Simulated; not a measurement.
## Band table of LuAs (CsCl type)

```yaml
crystal:
  lattice:
    - [2.69052, 0.00000, 0.00000]
    - [0.00000, 2.69052, 0.00000]
    - [0.00000, 0.00000, 2.69052]
  atoms:
    - { symbol: Lu, position: [0.00000, 0.00000, 0.00000] }
    - { symbol: As, position: [0.50000, 0.50000, 0.50000] }
```

The cell comes from a relaxation on PAW files under the same functional, begun from a prototype that needn't be the stable phase.

Computed with an electronic-structure code; functional PBE, scalar-relativistic. Settings: a Γ-centred 12×12×12 k mesh, Fermi–Dirac smearing of 0.1 eV, no spin polarisation. Methods: LAPW: all electrons, basis error target 1 meV/atom.

This run: volume at 0.45 of the series' base cell.

Spin–orbit coupling is left out, which matters for the heavy atoms.

Path points, in fractions of the reciprocal vectors: Γ (0.000, 0.000, 0.000), X (0.000, 0.500, 0.000), M (0.500, 0.500, 0.000), R (0.500, 0.500, 0.500). The distance column jumps between branches of the path. Levels in eV from the Fermi level; bands 23 to 38, counted from the lowest band of the run. The gap is zero, the pressure 308.6 GPa.

```
# k(1/Å) point b23 b24 b25 b26 b27 b28 b29 b30 b31 b32 b33 b34 b35 b36 b37 b38
0.000 Γ -17.26 -4.60 -4.60 -4.60 -4.59 -4.59 -4.59 -4.41 -4.07 -4.07 3.47 3.47 3.47 7.60 7.60 7.60
0.146 - -17.06 -4.63 -4.63 -4.60 -4.60 -4.58 -4.58 -4.41 -4.02 -3.98 3.06 3.06 3.31 7.64 7.97 7.97
0.292 - -16.52 -4.71 -4.70 -4.58 -4.58 -4.57 -4.57 -4.42 -3.98 -3.75 2.14 2.14 3.08 7.74 8.78 8.78
0.438 - -15.75 -4.91 -4.78 -4.57 -4.57 -4.54 -4.54 -4.43 -4.13 -3.43 1.08 1.08 3.27 7.90 9.74 9.74
0.584 - -14.84 -5.50 -4.83 -4.55 -4.55 -4.49 -4.49 -4.44 -4.33 -3.05 0.06 0.06 4.19 8.09 9.75 10.74
0.730 - -13.84 -6.53 -4.87 -4.53 -4.53 -4.46 -4.43 -4.42 -4.42 -2.65 -0.84 -0.84 5.78 8.30 8.38 11.78
0.876 - -12.76 -7.77 -4.90 -4.52 -4.52 -4.47 -4.46 -4.34 -4.34 -2.26 -1.54 -1.54 7.29 7.83 8.48 12.89
1.022 - -11.63 -9.04 -4.91 -4.51 -4.51 -4.48 -4.47 -4.26 -4.26 -2.01 -2.01 -1.97 6.58 8.61 10.06 14.06
1.168 X -10.71 -10.02 -4.92 -4.51 -4.51 -4.49 -4.48 -4.23 -4.23 -2.17 -2.17 -1.86 6.33 8.66 11.49 14.54
1.314 - -10.84 -9.82 -4.96 -4.52 -4.50 -4.50 -4.50 -4.24 -4.23 -2.24 -2.07 -1.70 6.75 8.15 11.33 14.14
1.460 - -11.22 -9.28 -5.08 -4.56 -4.55 -4.51 -4.48 -4.27 -4.23 -2.38 -1.75 -1.26 7.03 7.87 10.76 13.32
1.606 - -11.79 -8.48 -5.21 -4.63 -4.58 -4.51 -4.44 -4.30 -4.23 -2.50 -1.26 -0.67 5.80 9.42 9.91 11.99
1.751 - -12.46 -7.56 -5.32 -4.70 -4.59 -4.50 -4.40 -4.31 -4.22 -2.57 -0.61 -0.18 4.67 9.35 10.23 10.65
1.897 - -13.13 -6.64 -5.38 -4.76 -4.55 -4.49 -4.35 -4.26 -4.22 -2.60 -0.10 0.17 3.72 8.55 9.56 10.25
2.043 - -13.68 -5.89 -5.40 -4.80 -4.49 -4.48 -4.31 -4.22 -4.01 -2.60 -0.56 1.05 3.01 7.01 9.64 10.64
2.189 - -14.05 -5.51 -5.41 -4.83 -4.47 -4.46 -4.28 -4.21 -3.35 -2.59 -1.38 1.94 2.57 5.73 9.24 12.17
2.335 M -14.18 -5.41 -5.41 -4.84 -4.46 -4.46 -4.27 -4.20 -2.59 -2.59 -2.19 2.42 2.42 5.12 9.10 12.94
2.542 - -13.93 -5.66 -5.37 -4.82 -4.48 -4.47 -4.29 -4.21 -3.65 -2.60 -1.01 1.72 2.56 6.24 9.34 11.76
2.748 - -13.32 -6.47 -5.26 -4.77 -4.55 -4.48 -4.33 -4.25 -4.17 -2.66 0.00 0.79 2.97 8.42 9.22 9.79
2.955 - -12.89 -7.08 -5.10 -4.70 -4.64 -4.51 -4.39 -4.30 -4.20 -2.76 0.26 0.33 3.62 7.89 8.19 10.92
3.161 - -13.35 -6.59 -4.93 -4.68 -4.62 -4.54 -4.45 -4.37 -4.08 -2.95 -0.02 0.22 4.47 6.24 7.88 13.04
3.367 - -14.54 -5.49 -4.78 -4.69 -4.57 -4.57 -4.51 -4.42 -3.79 -3.25 -0.37 0.69 4.96 5.46 8.26 12.78
3.574 - -15.85 -4.86 -4.68 -4.68 -4.59 -4.57 -4.55 -4.42 -3.67 -3.61 0.48 1.60 4.09 6.47 8.57 10.71
3.780 - -16.87 -4.65 -4.63 -4.61 -4.60 -4.59 -4.58 -4.41 -3.94 -3.92 2.34 2.76 3.62 7.28 8.15 8.63
3.987 Γ -17.26 -4.60 -4.60 -4.60 -4.59 -4.59 -4.59 -4.41 -4.07 -4.07 3.47 3.47 3.47 7.60 7.60 7.60
4.239 - -16.68 -4.65 -4.64 -4.64 -4.60 -4.60 -4.58 -4.42 -3.85 -3.85 1.72 3.14 3.14 7.72 7.72 9.11
4.492 - -15.25 -4.81 -4.79 -4.79 -4.59 -4.59 -4.55 -4.44 -3.40 -3.40 -0.63 2.21 2.21 8.41 8.41 10.78
4.745 - -13.66 -5.13 -5.13 -5.01 -4.56 -4.56 -4.50 -4.49 -3.28 -3.28 -1.93 1.61 1.61 9.89 9.89 11.00
4.998 - -12.69 -5.95 -5.95 -4.95 -4.54 -4.53 -4.53 -4.45 -3.72 -3.72 -1.82 2.39 2.39 7.62 11.83 11.83
5.251 - -12.37 -7.26 -7.26 -4.99 -4.51 -4.51 -4.49 -4.40 -4.07 -4.07 -0.81 4.16 4.16 4.40 13.71 13.71
5.503 - -11.99 -8.52 -8.52 -5.60 -4.49 -4.49 -4.46 -4.35 -4.23 -4.23 -1.83 5.31 6.41 6.41 14.95 14.95
5.756 - -11.06 -9.38 -9.38 -7.28 -4.48 -4.48 -4.47 -4.33 -4.30 -4.30 -3.05 8.41 8.77 8.77 14.66 14.66
6.009 R -9.68 -9.68 -9.68 -9.15 -4.48 -4.48 -4.48 -4.32 -4.32 -4.32 -3.32 10.24 10.24 10.24 13.64 13.64
6.215 - -10.84 -9.52 -9.39 -7.69 -4.48 -4.48 -4.47 -4.32 -4.31 -4.30 -3.15 8.71 8.93 9.74 13.89 14.87
6.422 - -11.81 -9.07 -8.60 -6.11 -4.48 -4.48 -4.46 -4.33 -4.29 -4.25 -2.41 5.99 6.76 8.49 13.81 16.64
6.628 - -12.31 -8.33 -7.62 -5.22 -4.49 -4.48 -4.45 -4.34 -4.24 -4.16 -0.71 3.54 4.56 6.93 13.34 16.48
6.835 - -12.36 -7.37 -7.04 -4.87 -4.50 -4.48 -4.48 -4.34 -4.15 -4.14 1.18 2.35 2.54 5.84 12.69 14.44
7.041 - -12.05 -7.47 -6.30 -4.72 -4.53 -4.51 -4.48 -4.32 -4.22 -3.95 0.78 1.09 3.11 7.18 11.74 12.05
7.248 - -11.51 -8.62 -5.42 -4.63 -4.53 -4.51 -4.48 -4.29 -4.24 -3.44 -0.62 -0.34 5.23 9.14 10.23 11.56
7.454 - -10.95 -9.63 -5.01 -4.54 -4.52 -4.51 -4.48 -4.25 -4.23 -2.62 -1.64 -1.54 7.14 7.58 11.37 13.30
7.660 X -10.71 -10.02 -4.92 -4.51 -4.51 -4.49 -4.48 -4.23 -4.23 -2.17 -2.17 -1.86 6.33 8.66 11.49 14.54
9.312 R -9.68 -9.68 -9.68 -9.15 -4.48 -4.48 -4.48 -4.32 -4.32 -4.32 -3.32 10.24 10.24 10.24 13.64 13.64
9.458 - -10.53 -9.53 -9.53 -8.22 -4.48 -4.48 -4.48 -4.32 -4.31 -4.31 -3.24 9.00 9.98 9.98 13.61 14.43
9.604 - -11.48 -9.10 -9.10 -7.07 -4.48 -4.48 -4.47 -4.31 -4.30 -4.30 -2.95 6.78 9.28 9.28 13.53 15.33
9.750 - -12.30 -8.42 -8.42 -6.10 -4.48 -4.48 -4.44 -4.30 -4.27 -4.27 -2.30 4.48 8.23 8.23 13.41 15.72
9.896 - -12.97 -7.57 -7.57 -5.46 -4.48 -4.48 -4.41 -4.29 -4.19 -4.19 -1.17 2.35 6.96 6.96 13.28 15.78
10.041 - -13.50 -6.66 -6.66 -5.11 -4.47 -4.47 -4.37 -4.28 -4.00 -4.00 0.40 0.52 5.55 5.55 13.15 14.61
10.187 - -13.88 -5.92 -5.92 -4.94 -4.46 -4.46 -4.31 -4.28 -3.58 -3.58 -0.91 2.22 4.14 4.14 12.40 13.04
10.333 - -14.10 -5.52 -5.52 -4.86 -4.46 -4.46 -4.27 -4.24 -2.94 -2.94 -1.86 2.94 2.94 4.06 10.26 12.97
10.479 M -14.18 -5.41 -5.41 -4.84 -4.46 -4.46 -4.27 -4.20 -2.59 -2.59 -2.19 2.42 2.42 5.12 9.10 12.94
```

Timing: the run behind this (2 atoms in its input) needed 55 s on one thread of Arm Neoverse V1, with a peak memory of 0.51 GiB. Launch command: `dft run input.yaml --threads 1 --pin off --max-ram 2048MiB --backend cpu --events-out ev --progress --plain --runs-dir out`. The host was shared, and the program was a development build.
